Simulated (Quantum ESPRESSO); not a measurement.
The system is HfGe.

```
CELL_PARAMETERS angstrom
3.59577 0.00000 0.00000
0.00000 3.59577 0.00000
0.00000 0.00000 3.59577
ATOMIC_POSITIONS crystal
Hf 0.00000 0.00000 0.00000
Ge 0.50000 0.50000 0.50000
```

The cell was built by a generator and needn't be a form met in nature.

```yaml
Program: Quantum ESPRESSO 7.5
Task: phonons
Functional: BLYP
Potentials_or_basis: SPMS 1.0 PBE
Cutoff: 952 eV
Density_cutoff: 3810 eV
k_mesh: 7 × 7 × 7
Occupations: cold, width 0.272 eV
Spin: no spin polarisation
Mixing_beta: 0.5
Most_SCF_iterations: 120
SCF_threshold: 4e-10 Ry
```

At Γ the optical frequencies are 55 55 55 cm⁻¹, at a pressure of -12.5 GPa.

Q: How do the modes respond when the cell is scaled evenly, at fixed shape?

A: The highest mode has a Grüneisen parameter of 8.50 and moves by +10.6 cm⁻¹ per GPa. None of the listed modes softens on compression. The pressures give a bulk modulus of about 44 GPa.

Frequencies at 99 % and 101 % of the volume (pressures -12.0 and -12.9 GPa), ions relaxed:
| mode | 99 % (cm⁻¹) | 101 % (cm⁻¹) | Grüneisen parameter |
| --- | --- | --- | --- |
| 4 | 59.3 | 50.1 | 8.50 |
| 5 | 59.3 | 50.1 | 8.50 |
| 6 | 59.3 | 50.1 | 8.50 |

Modes are matched by their order; those that don't vary smoothly over the three volumes are left out.

Caveat: the mesh is thin for the phonons of a metal; the potentials were made for another functional, which shifts forces and pressure; the cell is more than 3 GPa from zero pressure, which shifts response properties.

Timing: the BLYP phonon run behind this took 32 min on one thread of Intel Xeon at 2.5 GHz (Skylake/Cascade Lake). The host was shared with other jobs.
